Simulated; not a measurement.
A relaxation of cell and atoms of InGaP2 placed in the structure of AlCuO2 (space group No. 166) with the program, at the level r2SCAN+rVV10. It starts from the PBEsol minimum.

```yaml
crystal:
  lattice:
    - [2.068750493, 1.194393654, 6.8556796476]
    - [-2.068750493, 1.194393654, 6.8556796476]
    - [0.0, -2.3887873081, 6.8556796476]
  atoms:
    - { symbol: In, position: [0.5, 0.5, 0.5] }
    - { symbol: Ga, position: [0.0, 0.0, 0.0] }
    - { symbol: P, position: [0.8938360656, 0.8938360656, 0.8938360656] }
    - { symbol: P, position: [0.1061639344, 0.1061639344, 0.1061639344] }
kpoints:
  mp_grid: { grid: [6, 6, 6] }
hamiltonian:
  xc: r2scan
  dispersion: rvv10
scf:
  occupations: { method: fermi_dirac, width: 0.03 }
relax:
  f_tol: 0.01
  cell: {}
  max_steps: 120
output:
  write_density: true
  write_potential: true
  elf: true
  volumetric_format: npy
```

The trajectory has 6 recorded frames, each with positions in Å and forces in eV/Å. Some frames, the last among them, repeat a geometry solved again on a basis re-selected at its cell; pressure is positive in compression.

Step 1: energy 0.0 meV/atom from step 1, largest force component 0.376 eV/Å, pressure +0.33 GPa
```xyz
4
Lattice="2.0688 1.1944 6.8557 -2.0688 1.1944 6.8557 0.0000 -2.3888 6.8557" Properties=species:S:1:pos:R:3:forces:R:3 pbc="T T T"
In    0.0000    0.0000   10.2835    0.0000    0.0000    0.0000
Ga    0.0000    0.0000    0.0000    0.0000    0.0000    0.0000
P     0.0000    0.0000   18.3836    0.0000    0.0000    0.3760
P     0.0000    0.0000    2.1835    0.0000    0.0000   -0.3760
```

Step 2 (rejected): energy +1.0 meV/atom from step 1, largest force component 0.216 eV/Å, pressure -0.97 GPa
```xyz
4
Lattice="2.0698 1.1950 6.9719 -2.0698 1.1950 6.9719 0.0000 -2.3900 6.9719" Properties=species:S:1:pos:R:3:forces:R:3 pbc="T T T"
In    0.0000    0.0000   10.4578    0.0000    0.0000    0.0000
Ga    0.0000    0.0000    0.0000    0.0000    0.0000    0.0000
P     0.0000    0.0000   18.7455    0.0000    0.0000   -0.2162
P     0.0000    0.0000    2.1701    0.0000    0.0000    0.2162
```

Step 3: energy -2.2 meV/atom from step 1, largest force component 0.040 eV/Å, pressure -0.12 GPa
```xyz
4
Lattice="2.0723 1.1965 6.8867 -2.0723 1.1965 6.8867 0.0000 -2.3929 6.8867" Properties=species:S:1:pos:R:3:forces:R:3 pbc="T T T"
In    0.0000    0.0000   10.3300    0.0000    0.0000    0.0000
Ga    0.0000    0.0000    0.0000    0.0000    0.0000    0.0000
P     0.0000    0.0000   18.4890    0.0000    0.0000    0.0399
P     0.0000    0.0000    2.1710    0.0000    0.0000   -0.0399
```

Step 4: energy -2.2 meV/atom from step 1, largest force component 0.003 eV/Å, pressure -0.02 GPa
```xyz
4
Lattice="2.0728 1.1967 6.8791 -2.0728 1.1967 6.8791 0.0000 -2.3934 6.8791" Properties=species:S:1:pos:R:3:forces:R:3 pbc="T T T"
In    0.0000    0.0000   10.3186    0.0000    0.0000    0.0000
Ga    0.0000    0.0000    0.0000    0.0000    0.0000    0.0000
P     0.0000    0.0000   18.4693    0.0000    0.0000    0.0028
P     0.0000    0.0000    2.1679    0.0000    0.0000   -0.0028
```

Step 5: energy -2.2 meV/atom from step 1, largest force component 0.000 eV/Å, pressure 0.00 GPa
```xyz
4
Lattice="2.0728 1.1967 6.8776 -2.0728 1.1967 6.8776 0.0000 -2.3934 6.8776" Properties=species:S:1:pos:R:3:forces:R:3 pbc="T T T"
In    0.0000    0.0000   10.3164    0.0000    0.0000    0.0000
Ga    0.0000    0.0000    0.0000    0.0000    0.0000    0.0000
P     0.0000    0.0000   18.4653    0.0000    0.0000   -0.0001
P     0.0000    0.0000    2.1674    0.0000    0.0000    0.0001
```

Step 6: energy -2.3 meV/atom from step 1, largest force component 0.000 eV/Å, pressure 0.00 GPa
```xyz
4
Lattice="2.0728 1.1967 6.8776 -2.0728 1.1967 6.8776 0.0000 -2.3934 6.8776" Properties=species:S:1:pos:R:3:forces:R:3 pbc="T T T"
In    0.0000    0.0000   10.3164    0.0000    0.0000    0.0000
Ga    0.0000    0.0000    0.0000    0.0000    0.0000    0.0000
P     0.0000    0.0000   18.4653    0.0000    0.0000   -0.0001
P     0.0000    0.0000    2.1674    0.0000    0.0000    0.0001
```

The walk took 5 steps, besides SCFs solved again on a fresh basis, and changed the volume by +0.7 %. The last SCF, on a fresh basis, lies 2.3 meV an atom below the first. Final cell: the symmetry is R-3m (No. 166, trigonal); conventional cell a = 4.146 Å, c = 20.633 Å, 25.59 Å³ an atom. Around In lie 6 P at 2.71 Å; around Ga lie 2 P at 2.17 Å; around P lie 1 Ga at 2.17 Å and 3 In at 2.71 Å.

Command: `dft run input.yaml --threads 2 --pin off --max-ram 2211MiB --backend cpu --events-out ev --progress --plain --runs-dir out`. It took 68 s on 2 threads of Arm Neoverse V1 (shared host); peak host memory 0.83 GiB.

Computed, not measured; no magnetism was allowed, and whether the structure is a known phase isn't checked.
